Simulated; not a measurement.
An input:

```yaml
crystal:
  lattice:
    - [-1.6276175768, 1.6264878284, 1.2644580891]
    - [1.6264878284, -1.6276175768, 1.2644580891]
    - [3.0263224221, 3.0263224221, -1.2665272254]
  atoms:
    - { symbol: Mn, position: [0.9998791685, 0.0001208315, 1.0], spin: 1.472 }
    - { symbol: Mn, position: [0.7501208315, 0.2498791685, 0.5], spin: 1.472 }
hamiltonian:
  xc: r2scan
  pseudopotentials:
    kind: paw
    paw:
      Mn: "pseudopotentials/Mn.paw"
basis:
  ecutwfc: 500
  fft_grid_basis: typed
kpoints:
  mp_grid: { grid: [17, 17, 9], shift: [0, 0, 0] }
magnetization:
  spin_polarized: true
scf:
  occupations: { method: fermi_dirac, width: 0.05 }
  lower_state_search: "off"
output:
  stress: true
  write_density: true
  write_potential: true
  elf: true
  volumetric_format: npy
```

Output

```
Engine: dft, x86_64-unknown-linux-gnu
Pseudopotentials: kind: paw
Pseudopotential: Mn, paw, valence charge 15, recommended cutoff 500 eV (meta_gga) 
Functional definition: r2SCAN
  parameter k0 = 0.174
  parameter k1 = 0.065
  parameter a1 = 4.9479
  exchange = r2scan_x(k0 = k0, k1 = k1, a1 = a1)
  correlation = r2scan_c
Crystal: 2 atoms, lattice volume = 24.900 Å³
Basis set: ecut = 500 eV, 639 PW (Γ), exchange–correlation on 80×80×144 points (64 copies of the dense FFT grid, shifted against one another)
Bands: 21, of which v1, the nominal top of the filled ones, is band 15 counted from 1 (14 counted from 0)
Symmetry: 4 space group operations
Space group: C2/c (ITA 15), of the structure as read, at distance tolerance 2.9e-5 Å
Magnetic group: BNS 15.85 (UNI 92), of the structure as read, at distance tolerance 2.9e-5 Å
k-points: 693 of 2601
Non-local potential: Mn, projectors of the file, l = 0: 3, l = 1: 2, l = 2: 3, l = 3: 1
PAW form: soft (Blöchl's): semilocal exchange-correlation on the pseudo side does not see the compensation charge
PAW frozen core: Mn, regenerated for the run's functional (the file was generated under x = pbe(κ = 0.804, μ = 0.2195149727645171), c = pbe(β = 0.06672455060314922))
PAW one-centre angular grid: Mn, 590 points (default); XC on 160 Gauss nodes
Initial density: superposition of atomic densities (chi_scale 0.1, normalization cell)
Starting moments: Σ|m| = 2.944 μB on 2 of 2 sites
Initial wavefunctions: pseudopotential atomic-orbital guess
Functional: x = r2scan, c = r2scan; τ floored in thin density (d = 2e-4 eV/Å³)
SCF iter   1: F=-7805.407095 eV  HF=-7806.659889 eV  |F-HF|=1.25e0  |Δ(HF+E_count)|=         —  Δρ=5.34e-2 (↑5.34e-2 ↓5.17e-2)  dr2=1.88e0  dr2_τ=1.56e-2  dr2_m=3.99e-2  M=2.687 μB ∫|m|=2.696 μB  β_m=0.30  ethr=3.10e-3  ⟨swp⟩=3.3  Hψ=109733  notcnv=0
SCF iter   2: F=-7806.537735 eV  HF=-7806.494352 eV  |F-HF|=4.34e-2  |Δ(HF+E_count)|=   1.66e-1  Δρ=3.18e-2 (↑1.11e-2 ↓3.18e-2)  dr2=2.46e-1  dr2_τ=7.88e-3  dr2_m=5.86e-2  M=2.867 μB ∫|m|=2.901 μB  β_m=1.00  ethr=3.10e-3  ⟨swp⟩=3.0  Hψ=64535  notcnv=0  defer=634  κ⁻¹=1.0e0(r=1)
SCF iter   3: F=-7806.741191 eV  HF=-7806.574365 eV  |F-HF|=1.67e-1  |Δ(HF+E_count)|=   8.00e-2  Δρ=1.59e-2 (↑1.45e-2 ↓1.59e-2)  dr2=1.90e-2  dr2_τ=1.12e-3  dr2_m=4.25e-2  M=2.996 μB ∫|m|=3.117 μB  β_m=1.00  ethr=8.19e-4  ⟨swp⟩=2.5  Hψ=58435  notcnv=0  defer=634  κ⁻¹=2.7e-3(r=2)
SCF iter   4: F=-7806.781909 eV  HF=-7806.614432 eV  |F-HF|=1.67e-1  |Δ(HF+E_count)|=   4.01e-2  Δρ=1.25e-2 (↑1.25e-2 ↓4.80e-3)  dr2=1.27e-2  dr2_τ=2.80e-4  dr2_m=1.60e-2  M=3.105 μB ∫|m|=3.264 μB  β_m=1.00  ethr=6.35e-5  ⟨swp⟩=2.7  Hψ=69475  notcnv=0  defer=634  κ⁻¹=2.0e-4(r=3)
SCF iter   5: F=-7806.804892 eV  HF=-7806.667450 eV  |F-HF|=1.37e-1  |Δ(HF+E_count)|=   5.30e-2  Δρ=8.14e-3 (↑8.14e-3 ↓3.48e-3)  dr2=4.44e-3  dr2_τ=1.52e-4  dr2_m=7.35e-3  M=3.182 μB ∫|m|=3.359 μB  β_m=1.00  ethr=4.22e-5  ⟨swp⟩=2.4  Hψ=56693  notcnv=0  defer=649  κ⁻¹=1.7e-5(r=4)
SCF iter   6: F=-7806.817611 eV  HF=-7806.716779 eV  |F-HF|=1.01e-1  |Δ(HF+E_count)|=   4.93e-2  Δρ=4.79e-3 (↑3.20e-3 ↓4.79e-3)  dr2=7.54e-4  dr2_τ=5.28e-5  dr2_m=3.46e-3  M=3.240 μB ∫|m|=3.429 μB  β_m=1.20  ethr=1.48e-5  ⟨swp⟩=2.1  Hψ=61919  notcnv=0  defer=700
Mixer restart at iter 6: flushing history
spin-set hold released at iteration 6 (site moments contracting): the magnetisation degrees of freedom join the quasi-Newton model from the next iteration; the mixer history was flushed
SCF iter   7: F=-7806.829635 eV  HF=-7806.752456 eV  |F-HF|=7.72e-2  |Δ(HF+E_count)|=   3.57e-2  Δρ=5.06e-3 (↑5.06e-3 ↓3.18e-3)  dr2=7.61e-4  dr2_τ=4.80e-5  dr2_m=3.70e-3  M=3.314 μB ∫|m|=3.511 μB  β_m=1.20  ethr=2.51e-6  ⟨swp⟩=2.1  Hψ=64032  notcnv=0  defer=726  κ⁻¹=1.0e0(r=1)
SCF iter   8: F=-7806.833531 eV  HF=-7806.764138 eV  |F-HF|=6.94e-2  |Δ(HF+E_count)|=   1.17e-2  Δρ=4.46e-3 (↑4.46e-3 ↓2.89e-3)  dr2=5.74e-4  dr2_τ=3.76e-5  dr2_m=2.91e-3  M=3.342 μB ∫|m|=3.542 μB  β_m=1.20  ethr=2.51e-6  ⟨swp⟩=1.8  Hψ=42833  notcnv=0  defer=726  κ⁻¹=1.9e-2(r=2)
SCF iter   9: F=-7806.859580 eV  HF=-7806.841009 eV  |F-HF|=1.86e-2  |Δ(HF+E_count)|=   7.69e-2  Δρ=3.90e-3 (↑3.90e-3 ↓2.80e-3)  dr2=6.00e-4  dr2_τ=3.52e-5  dr2_m=2.17e-3  M=3.592 μB ∫|m|=3.808 μB  β_m=1.20  ethr=1.91e-6  ⟨swp⟩=2.8  Hψ=67051  notcnv=0  defer=728  κ⁻¹=9.2e-3(r=3)
SCF iter  10: F=-7806.845383 eV  HF=-7806.807131 eV  |F-HF|=3.83e-2  |Δ(HF+E_count)|=   3.39e-2  Δρ=4.69e-3 (↑4.69e-3 ↓3.19e-3)  dr2=7.22e-4  dr2_τ=4.61e-5  dr2_m=3.19e-3  M=3.436 μB ∫|m|=3.645 μB  β_m=1.20  ethr=1.91e-6  ⟨swp⟩=2.3  Hψ=66724  notcnv=0  defer=773  κ⁻¹=1.3e-3(r=4)
Error: SIGTERM received: cancelled by the caller after 10 completed SCF iterations
```

The calculation hadn't finished when its time ran out.

The r2SCAN equation of state behind this (2 atoms in its input) was stopped at its time limit after 1.7 min of wall time on one thread of Intel Xeon Platinum 8259CL (Skylake/Cascade Lake). The command was `dft run input.yaml --threads 1 --pin off --max-ram 3584MiB --backend cpu --events-out ev --progress --plain --runs-dir out`. The host was shared with other jobs. The program was a development build.
